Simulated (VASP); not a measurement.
## From VASP inputs to the unnamed code: MgSe (strained zincblende)

INCAR

```
LCHARG = .TRUE.
PREC = Accurate
ALGO = Normal
NELM = 120
ISIF = 2
EDIFF = 1E-7
IBRION = -1
LWAVE = .FALSE.
ENCUT = 520
SIGMA = 0.01
LREAL = .FALSE.
LASPH = .TRUE.
LELF = .TRUE.
ISMEAR = 0
NBANDS = 11
METAGGA = R2SCAN
NSW = 0
```

KPOINTS

```
KPOINTS created by Atomic Simulation Environment
0
Gamma
8 8 8
0 0 0
```

KPOINTS_OPT

```
special points
6
Reciprocal
0.0000000000 0.0000000000 0.0000000000 1
-0.5000000000 -0.5000000000 0.0000000000 1
-0.3750000000 -0.3750000000 0.2500000000 1
-0.3750000000 0.0000000000 0.3750000000 1
0.0000000000 0.0000000000 0.5000000000 1
-0.5000000000 -0.2500000000 0.2500000000 1
```

POSCAR

```
Mg Se
 1.0000000000000000
     0.0000000000000000    2.8843352416000001    2.8843352416000001
     2.8843352416000001    0.0000000000000000    2.8843352416000001
     2.8843352416000001    2.8843352416000001    0.0000000000000000
 Mg  Se
   1   1
Cartesian
  0.0000000000000000  0.0000000000000000  0.0000000000000000
  1.4421676208000000  1.4421676208000000  1.4421676208000000
```

VASP ran with the recommended PBE PAW datasets (8 valence electrons in the cell).

Translate these files to an unnamed-code input.



```yaml
crystal:
  lattice:
    - [0.0, 2.8843352416, 2.8843352416]
    - [2.8843352416, 0.0, 2.8843352416]
    - [2.8843352416, 2.8843352416, 0.0]
  atoms:
    - { symbol: Mg, position: [0.0, 0.0, 0.0] }
    - { symbol: Se, position: [0.25, 0.25, 0.25] }
kpoints:
  mp_grid: { grid: [8, 8, 8] }
  band_path:
    path:
      - [0.0, 0.0, 0.0]
      - [-0.5, -0.5, 0.0]
      - [-0.375, -0.375, 0.25]
      - [-0.375, 0.0, 0.375]
      - [0.0, 0.0, 0.5]
      - [-0.5, -0.25, 0.25]
    npoints: 1
hamiltonian:
  xc: r2scan
scf:
  occupations: { method: fixed }
  n_extra_bands: 4
output:
  forces: true
  stress: true
  eigenvalues: true
```

Other inputs would serve too.

```
                              VASP  unnamed
gap between bands v and c  3.76 eV  3.78 eV
         least direct gap  3.76 eV  3.78 eV
                 pressure  5.3 GPa  5.4 GPa
```

The two codes use different PAW datasets and cutoffs. VASP's cell holds 8 valence electrons and the unnamed code's 26. The unnamed code's stress includes a Pulay correction; VASP's doesn't.

The r2SCAN single point behind this (2 atoms in its input) took 44 s (wall time) on one MPI rank of Intel Xeon Platinum 8488C. The command was `mpirun -np 1 vasp_std`. The host was shared with other jobs.
